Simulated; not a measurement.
Method: PBE, scalar-relativistic; no spin polarisation; PAW, 600 eV, 6×6×4 k-mesh, Gaussian smearing of 0.05 eV. The datasets are the program's generated set soft_2.

The calculation on X2O3, where X is one element, gave:

```yaml
Space_group: P-3m1 (No. 164)
Conventional_cell: a = 4.100 Å, b = 4.100 Å, c = 6.382 Å, α = 90.00°, β = 90.00°, γ = 120.00°
Volume: 18.58 Å³/atom
Band_gap: 3.50 eV
Smallest_direct_gap: 3.73 eV
Bader_charges: X 2.14; O -1.45, -1.41 e
f_electrons_orthogonalised_atomic_orbitals: X 0.59
Formation_energy_from_the_elements_0_K_uncorrected: -3.30 eV/atom
Bulk_modulus_Birch–Murnaghan: 96 GPa
Pressure_derivative_B0′: 3.8
Shear_modulus_Hill: 35 GPa
Young's_modulus: 94 GPa
Poisson's_ratio: 0.34
Elastically_stable: yes
```

Sites: X on 2d, O on 1a, O on 2d.

Problem. Which element is X?
A. Th
B. Ac
C. Pa
D. Ra

Solution. B. X is Ac, so the compound is Ac2O3.

The compound is reported in the structure type of the start.

Kohn–Sham gaps of semilocal functionals lie under measured ones, often by a third or more. Spin–orbit coupling, which matters for such heavy elements, is left out.

Wall-clock times with 5 atoms in the input, where recorded: PBE fixed-volume relaxation (7 runs), 20 to 29 s each; PBE single point, 38 s; PBE elastic-constant run, 1.9 min. They ran on 4 threads of AMD EPYC 7R43 (Zen 3). The times give a sense of scale, and aren't a controlled comparison. The hosts were shared, and the program was a development build.
